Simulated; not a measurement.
# Settings compared: InSb

Input:

```yaml
crystal:
  lattice:
    - [6.082421, 0.0, 0.0]
    - [0.06582, 6.082064, 0.0]
    - [0.06582, 0.065105, 6.081716]
  atoms:
    - { symbol: In, position: [0.0, 0.0, 0.0] }
    - { symbol: In, position: [0.5, 0.5, 0.0] }
    - { symbol: In, position: [0.0, 0.5, 0.5] }
    - { symbol: In, position: [0.5, 0.0, 0.5] }
    - { symbol: Sb, position: [0.5, 0.5, 0.5] }
    - { symbol: Sb, position: [0.0, 0.0, 0.5] }
    - { symbol: Sb, position: [0.5, 0.0, 0.0] }
    - { symbol: Sb, position: [0.0, 0.5, 0.0] }
  symmetry: { tolerance: 0.0003 }
kpoints:
  mp_grid: { grid: [3, 3, 3], shift: [0, 0, 0] }
magnetization:
  spin_polarized: false
scf:
  occupations: { method: cold, width: 0.0186 }
hamiltonian:
  pseudopotentials: { kind: paw }
  xc: r2scan
basis:
  ecutwfc: 500
output:
  forces: true
  stress: true
  eigenvalues: true
  write_density: true
  write_potential: true
  elf: true
  volumetric_format: npy
relax:
  max_steps: 40
  cell: {}
```

Run with:

```bash
dft run input.yaml --threads 1 --pin off --max-ram 2560MiB --backend cpu --events-out ev --progress --plain --runs-dir out
```

Origin of the cell: a known structure type with other elements, at an estimated volume, so it need not be a known compound.

Output of this run (shortened):

```
Warning: crystal.lattice misses the space group found at crystal.symmetry.tolerance 3.0e-4 in a digit that the deck types, which is why this is a warning: making the lattice exact moves one o […]
Pseudopotentials: kind: paw
Pseudopotential: In, paw, valence charge 13, recommended cutoff 500 eV (meta_gga), In.paw
Pseudopotential: Sb, paw, valence charge 15, recommended cutoff 500 eV (meta_gga), Sb.paw
Functional definition: r2SCAN
  exchange = r2scan_x(k0 = k0, k1 = k1, a1 = a1)
  correlation = r2scan_c
Crystal: 8 atoms, lattice volume = 224.985 Å³
Basis set: ecut = 500 eV, 5683 PW (Γ), exchange–correlation on 180×180×180 points (64 copies of the dense FFT grid, shifted against one another)
Bands: 68, of which v1, the nominal top of the filled ones, is band 56 counted from 1 (55 counted from 0)
Symmetry: 48 space group operations
[… 8 lines left out …]
Initial density: superposition of atomic densities (neutral atoms: chi_scale 0, normalization atom), corrected by the library's trained network
Functional: x = r2scan, c = r2scan; τ floored in thin density (d = 2e-4 eV/Å³)
SCF iter   1: F=—  HF=-48444.080466 eV  Δρ=7.56e-3  dr2=8.05e-2  dr2_τ=1.23e-2
SCF iter   2: F=—  HF=-48444.139378 eV  S|Δr|=    0.00e0  Δρ=3.54e-3  dr2=2.00e-2  dr2_τ=4.13e-4  defer=32
SCF iter   3: F=—  HF=-48444.139897 eV  S|Δr|=    0.00e0  Δρ=8.38e-4  dr2=1.17e-3  dr2_τ=6.09e-5  defer=32
SCF iter   4: F=—  HF=-48444.139996 eV  S|Δr|=    0.00e0  Δρ=1.56e-4  dr2=3.78e-5  dr2_τ=1.30e-6  defer=32
SCF iter   5: F=—  HF=-48444.139961 eV  S|Δr|=    0.00e0  Δρ=4.43e-5  dr2=3.91e-6  dr2_τ=1.10e-7  defer=32
SCF iter   6: F=—  HF=-48444.139966 eV  S|Δr|=    0.00e0  Δρ=8.39e-6  dr2=1.20e-7  dr2_τ=2.69e-9  defer=32
SCF iter   7: F=-48444.139966 eV  HF=-48444.139966 eV  S|Δr|=    0.00e0  Δρ=1.92e-6  dr2=9.51e-9  dr2_τ=1.20e-10
relax step   1: F+E_penalty+E_count = -48444.139966 eV  Δ(F+E_penalty+E_count) = +0.000e0 eV  max|allowed force component| = 0.0 eV/Å  Δτ_max = 0.0000 Å  P = -0.146 GPa  Ω = 224.985 Å³  (7 SC […]
relax step   2: F+E_penalty+E_count = -48444.142538 eV  Δ(F+E_penalty+E_count) = -2.572e-3 eV  max|allowed force component| = 0.0 eV/Å  Δτ_max = 0.0000 Å  P = +0.125 GPa  Ω = 223.945 Å³  ener […]
relax step   3: F+E_penalty+E_count = -48444.142217 eV  Δ(F+E_penalty+E_count) = +3.207e-4 eV  max|allowed force component| = 0.0 eV/Å  Δτ_max = 0.0000 Å  P = -0.053 GPa  Ω = 224.632 Å³  ener […]
relax step   4: F+E_penalty+E_count = -48444.142803 eV  Δ(F+E_penalty+E_count) = -2.653e-4 eV  max|allowed force component| = 0.0 eV/Å  Δτ_max = 0.0000 Å  P = -0.021 GPa  Ω = 224.516 Å³  ener […]
relax step   5: F+E_penalty+E_count = -48444.142817 eV  Δ(F+E_penalty+E_count) = -1.340e-5 eV  max|allowed force component| = 0.0 eV/Å  Δτ_max = 0.0000 Å  P = -0.021 GPa  Ω = 224.516 Å³  stress off target by 3.41e-2 GPa […]
SCF 5 converged in 4 iterations: F = -48444.142817 eV  dr2 = 4.89e-11
basis re-selected at this cell: Δ(F+E_penalty+E_count) = -1.340e-5 eV, ΔP = -0.000 GPa vs the last step (what re-selecting the basis moved, of the pressure what is left beyond the Pulay corre […]
SCF converged after 4 iterations
Stability not checked: this state was not tested for a lower state beside it, because cold or Methfessel-Paxton smearing, or corrected tetrahedra, fill the levels in a way that the test cannot read (fill_not_monotonic; […]
Free energy (F): -48444.142817 eV
Harris-Foulkes:  -48444.142817 eV  (|F-HF|=1.09e-10)
Internal energy: -48444.141430 eV  (E = F + TS)
E sigma→0 (E₀):  -48444.142354 eV
Entropy (-TS):   -0.001386 eV (-0.173 meV/atom)
Fermi energy:    9.928102 eV
--- Per-component energies (eV) ---
  E_band       = -844.184895
  E_kinetic    = 1794.744734
  E_local      = -10770.121251  (includes V_loc(G=0)·N_el)
  E_nonlocal   = 2923.779384
  E_hartree    = 4633.184052
  E_xc         = -1312.069553
  E_vxc        = -836.018650  (∫ρ·V_xc dr)
  E_paw        = -35146.065851  (= ΣΔE_a)
  E_vpaw       = -3279.922816  (= ΣTr[D̂ρ^β])
  E_aug_tail   = 0.000028  (compensation charges beyond the density's cutoff)
  E_vtau       = 56.985165  (kinetic-family band-sum trace: ∫τ·v_τ [+ j·A + Jᵃ·Aᵃ] dr)
  E_ewald      = -10573.479306
  E_core_change = 5.886331  (= ΣΔE_core)
  E_smearing   = -0.001386  (= −TS)
  Σ components = -48444.142817   (vs F -48444.142817, Δ=0.00e0)
--- Forces (eV/Å), atoms counted from 1 ---
  atom   1  In    -0.000000    -0.000000     0.000000
  atom   2  In    -0.000000     0.000000    -0.000000
  atom   3  In     0.000000     0.000000     0.000000
  atom   4  In     0.000000    -0.000000    -0.000000
  atom   5  Sb    -0.000000     0.000000     0.000000
  atom   6  Sb     0.000000     0.000000     0.000000
  atom   7  Sb    -0.000000     0.000000     0.000000
  atom   8  Sb     0.000000     0.000000    -0.000000
  max |Σ_I F_I| component: 0.0 eV/Å
--- Stress (GPa, compression-positive) ---
       -0.021481      -0.006470      -0.006401
       -0.006470      -0.021341      -0.006332
       -0.006401      -0.006332      -0.021205
  P = ⅓ Tr σ = -0.0213 GPa (-0.213 kbar)
--- Relaxed structure (4 steps of the walk, 3 accepted, 1 SCFs on fresh bases) ---
  F+E_penalty+E_count = -48444.142817 eV   max|allowed force component| = 0.0 eV/Å   (the final SCF, on the basis selected at the relaxed cell)
  cell:  # Å, volume = 224.5162 Å³
    - [6.077538, -0.047963, -0.047452]
    - [0.017807, 6.077701, -0.047449]
    - [0.017807, 0.017612, 6.077861]
  atoms:
    - { symbol: In, position: [0.0, 0.0, 0.0] }
    - { symbol: In, position: [0.500000, 0.5, 1.734e-18] }
    - { symbol: In, position: [1.517e-18, 0.5, 0.5] }
    - { symbol: In, position: [0.5, -6.505e-19, 0.500000] }
    - { symbol: Sb, position: [0.500000, 0.5, 0.500000] }
    - { symbol: Sb, position: [0.0, -2.168e-19, 0.500000] }
    - { symbol: Sb, position: [0.5, -6.827e-19, 0.0] }
    - { symbol: Sb, position: [2.219e-19, 0.5, 0.0] }
```

The same input was run again with these changes:

1. `scf.initial_density.chi_scale` default → 0.0
2. `scf.eigensolver.kind` default → davidson; `scf.occupations.width` 0.0186 → 0.1; `kpoints.mp_grid.shift` [0, 0, 0] → [0.5, 0.5, 0.5]
3. `basis.xc_grid` default → 2; `accuracy` default → high
4. `hamiltonian.xc` r2scan → b3-lyp; `scf.max_iter` default → 100

```json
{"run": "base", "end": "converged", "SCF iterations": "30", "volume (Å³/atom)": "28.06", "max force component (eV/Å)": "0.000", "moment (μB)": "–", "ΔE(σ→0) (meV/atom)": "0"}
{"run": "1", "end": "converged", "SCF iterations": "31", "volume (Å³/atom)": "28.06", "max force component (eV/Å)": "0.000", "moment (μB)": "–", "ΔE(σ→0) (meV/atom)": "0.00"}
{"run": "2", "end": "converged", "SCF iterations": "47", "volume (Å³/atom)": "28.36", "max force component (eV/Å)": "0.000", "moment (μB)": "–", "ΔE(σ→0) (meV/atom)": "-19.14"}
{"run": "3", "end": "converged", "SCF iterations": "30", "volume (Å³/atom)": "28.06", "max force component (eV/Å)": "0.000", "moment (μB)": "–", "ΔE(σ→0) (meV/atom)": "0.15"}
{"run": "4", "end": "input refused", "SCF iterations": "0", "volume (Å³/atom)": "–", "max force component (eV/Å)": "–", "moment (μB)": "–", "ΔE(σ→0) (meV/atom)": "–"}
```

Energies are compared only where functional, datasets, charge and starting cell are the same.

Caveats of the base run: no spin-orbit coupling, though heavy elements are present; the k mesh is coarse if the cell is a metal; the relaxation held the start's symmetry, so the end may be a saddle point.

The base run took 35 s on 1 thread of Intel(R) Xeon(R) 6975P-C (Granite Rapids) (shared host), peak memory 0.95 GiB, from the program's own first density.
